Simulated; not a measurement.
A single-point calculation of ZnCdSe2, ordered on the wurtzite lattice (P3m1) with 4 atoms a cell with a PAW code, at the level PBE0. The geometry is the r2SCAN minimum.

The input:
```yaml
crystal:
  lattice:
    - [4.1543431664, 0.0, 0.0]
    - [-2.0771715832, 3.5977667182, 0.0]
    - [0.0, 0.0, 6.8821838213]
  atoms:
    - { symbol: Zn, position: [0.3333333333, 0.6666666667, -0.0011288016] }
    - { symbol: Cd, position: [0.6666666667, 0.3333333333, 0.5058625955] }
    - { symbol: Se, position: [0.3333333333, 0.6666666667, 0.3549225747] }
    - { symbol: Se, position: [0.6666666667, 0.3333333333, 0.8903436314] }
kpoints:
  mp_grid: { grid: [6, 6, 4] }
  band_path:
    path:
      - [0.0, 0.0, 0.0]
      - [0.5, 0.0, 0.0]
      - [0.3333333333, 0.3333333333, 0.0]
      - [0.0, 0.0, 0.5]
      - [0.5, 0.0, 0.5]
      - [0.3333333333, 0.3333333333, 0.5]
    npoints: 1
hamiltonian:
  xc: pbe0
scf:
  occupations: { method: fixed }
  n_extra_bands: 5
output:
  forces: true
  stress: true
  eigenvalues: true
  write_density: true
  write_potential: true
  elf: true
  volumetric_format: npy
```

Run as `dft run input.yaml --threads 2 --pin off --max-ram 2211MiB --backend cpu --events-out ev --progress --plain --runs-dir out`. Wall time 7.8 min on 2 threads of Arm Neoverse N1, with other jobs on the host, load about 0.9 per core; peak host memory 1.8 GiB.

The log, with set-up remarks and timings taken out:
```
scf.n_extra_bands = 5 over 32 filled bands (N_el = 64.0): the run solves 37 bands
Functional definition: PBE0
Crystal: 4 atoms, lattice volume = 102.864 Å³
Basis set: ecut = 420 eV, 1985 PW (Γ)
Symmetry: 6 space group operations
Space group: P3m1 (ITA 156)
k-points: 24 of 144 (time reversal used)
preconditioner: auto → none  [insulator: Δε(μ)=2.226 eV  ℏωp=22.0 eV]
hybrid outer 1: dexx = +3.239e-2 eV, tail = 1.71e-4 eV
hybrid outer 2: dexx = +2.662e-6 eV, tail = 1.02e-7 eV, Δε = 3.11e-3 eV, ΔF = 8.66e-3 eV/Å
hybrid outer 3: dexx = +1.434e-9 eV, tail = 1.33e-9 eV, Δε = 1.46e-4 eV, ΔF = 7.41e-5 eV/Å
NSCF: frozen V_eff on 6 k-points
Free energy (F): -22520.490969 eV
Fermi energy:    6.180327 eV
--- Forces (eV/Å), atoms counted from 1 ---
  atom   1  Zn      0.00000      0.00000    -0.01749
  atom   2  Cd      0.00000      0.00000    -0.01288
  atom   3  Se      0.00000      0.00000      0.09774
  atom   4  Se      0.00000      0.00000    -0.06740
--- Stress (GPa, compression-positive) ---
        0.489219       0.000000       0.000000
        0.000000       0.489219       0.000000
        0.000000       0.000000       0.402866
  P = ⅓ Tr σ = 0.4604 GPa (4.604 kbar)
```

The file bands.tsv (bands near the Fermi energy, numbered from 0, rounded):
```tsv
# k_distance	band_27	band_28	band_29	band_30	band_31	band_32	band_33	band_34	band_35
# fermi_ev = 6.180327
# [0, 0, 0] at k_distance = 0.000000
# [0.5, 0, 0] at k_distance = 0.873206
# [0.3333333333, 0.3333333333, 0] at k_distance = 1.377352
# [0, 0, 0.5] at k_distance = 2.484162
# [0.5, 0, 0.5] at k_distance = 3.357368
# [0.3333333333, 0.3333333333, 0.5] at k_distance = 3.861514
# levels_relative_to = fermi_ev
0.000	-1.055	-1.055	-0.257	0.000	0.000	2.332	3.977	7.424	7.424
0.873	-4.146	-3.244	-2.267	-1.746	-0.853	4.608	5.115	6.196	8.023
1.377	-4.082	-3.719	-2.398	-2.307	-2.034	5.381	6.743	6.945	8.547
2.484	-3.127	-0.833	-0.833	-0.273	-0.273	3.782	4.575	6.907	7.647
3.357	-4.722	-1.907	-1.827	-1.620	-1.326	4.234	4.538	6.007	6.763
3.862	-4.556	-3.231	-2.711	-1.516	-1.338	5.236	5.405	7.040	7.676
```
In order the rows are Γ, M, K, A, L, H.

Planar averages along the third cell vector, from rho_z.tsv and v_z.tsv (valence density with its augmentation; electrostatic potential energy of an electron, of which only differences have a meaning):

| z (Å) | ρ (e/Å³) | v_es (eV) |
| --- | --- | --- |
| 0.00 | 1.232 | 1.04 |
| 0.29 | 0.602 | 3.90 |
| 0.43 | 0.326 | 5.35 |
| 0.72 | 0.124 | 8.31 |
| 0.86 | 0.092 | 9.58 |
| 1.15 | 0.081 | 10.70 |
| 1.29 | 0.092 | 10.74 |
| 1.58 | 0.142 | 9.53 |
| 1.72 | 0.188 | 8.36 |
| 2.01 | 0.453 | 6.67 |
| 2.15 | 0.770 | 6.14 |
| 2.44 | 1.375 | 5.01 |
| 2.58 | 1.250 | 4.13 |
| 2.87 | 0.795 | 2.23 |
| 3.01 | 0.861 | 1.70 |
| 3.30 | 1.342 | 2.23 |
| 3.44 | 1.470 | 2.86 |
| 3.73 | 1.129 | 4.09 |
| 3.87 | 0.787 | 4.89 |
| 4.16 | 0.263 | 6.92 |
| 4.30 | 0.147 | 8.10 |
| 4.59 | 0.075 | 10.01 |
| 4.73 | 0.071 | 10.45 |
| 5.02 | 0.095 | 10.46 |
| 5.16 | 0.120 | 9.89 |
| 5.45 | 0.212 | 7.56 |
| 5.59 | 0.322 | 6.56 |
| 5.88 | 0.900 | 5.19 |
| 6.02 | 1.274 | 4.31 |
| 6.31 | 1.209 | 1.96 |
| 6.45 | 0.967 | 0.96 |
| 6.74 | 1.150 | 0.28 |

With PBE0 the gap is 2.33 eV and direct, at Γ. Edges are sought over the mesh and the listed points. The mean stress, +0.5 GPa, is small, and the program warns that its thresholds are loose for a hybrid's stress. The largest force is 0.10 eV/Å.

All values are calculated for a non-magnetic cell, which may be hypothetical.

Spin-orbit coupling is left out.

The meshes of the hybrids are coarse, so their gaps aren't converged to the digits shown.
